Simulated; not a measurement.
**NiAs-type AcAs**

The computed numbers are results of PBE, scalar-relativistic (no spin polarisation) in a plane-wave PAW code at 600 eV, Γ-centred 10×10×6 mesh, 0.05 eV Gaussian smearing; PAW files: the program's generated set soft_2.

```cif
data_structure
_symmetry_space_group_name_H-M 'P 1'
_symmetry_Int_Tables_number 1
_cell_length_a 4.4755
_cell_length_b 4.4755
_cell_length_c 7.8709
_cell_angle_alpha 90.000
_cell_angle_beta 90.000
_cell_angle_gamma 120.000
_cell_volume 136.54
loop_
_atom_site_label
_atom_site_type_symbol
_atom_site_fract_x
_atom_site_fract_y
_atom_site_fract_z
_atom_site_occupancy
Ac1 Ac 0.00000 0.00000 0.00000 1
Ac2 Ac 0.00000 0.00000 0.50000 1
As1 As 0.33333 0.66667 0.25000 1
As2 As 0.66667 0.33333 0.75000 1
```

The start was a prototype's sites filled with these elements, not a measured cell.

The geometry was relaxed with PBE and stays fixed; the gap of the first row includes a band path, the others are on their meshes. A negative pressure means that the level wants a smaller cell.

| level | k-mesh | gap (eV) | P (GPa) | f electrons (Löwdin) | rough cost (core-min) |
| --- | --- | --- | --- | --- | --- |
| PBE | 10×10×6 | 0.08 | 0.0 | 0.42 | – |
| LDA | 10×10×6 | metal | -3.5 | 0.42 | 0.4 |
| PBEsol | 10×10×6 | 0.01 | -2.2 | 0.42 | 0.4 |

Q: Give the gap and the pressure for PBE with spin–orbit coupling (10×10×6).

A: Gap 0.02 eV (close to the smearing width), pressure -0.2 GPa; cost roughly 2.8 core-minutes.

Q: What do the gap and the pressure become under r²SCAN (10×10×6)?

A: Gap 0.43 eV, pressure -0.1 GPa; cost about 30 core-seconds.

**Reading the ladder.**

To first order a pressure P at this geometry moves the equilibrium volume by ΔV/V ≈ P/B0, with B0 = 55 GPa from PBE's equation of state: PBE with spin–orbit coupling −0.18/55.0 = −0.3 %, about 34.0 Å³/atom; PBEsol −2.20/55.0 = −4.0 %, about 32.8 Å³/atom; LDA −3.46/55.0 = −6.3 %, about 32.0 Å³/atom (from 34.13). These are estimates, not relaxations, and those over 6 % overshoot where the cell shrinks, since it stiffens.

The pressures rise from LDA over PBEsol to PBE. The gradient terms favour an uneven density and so weaken the binding; PBEsol's are smaller than PBE's, and LDA has none.

Gaps under 0.15 eV aren't resolved from a metal at this smearing.

Pressures are a third of the stress tensor's trace; costs are rough, on shared cores (Intel(R) Xeon(R) 6975P-C (Granite Rapids)).
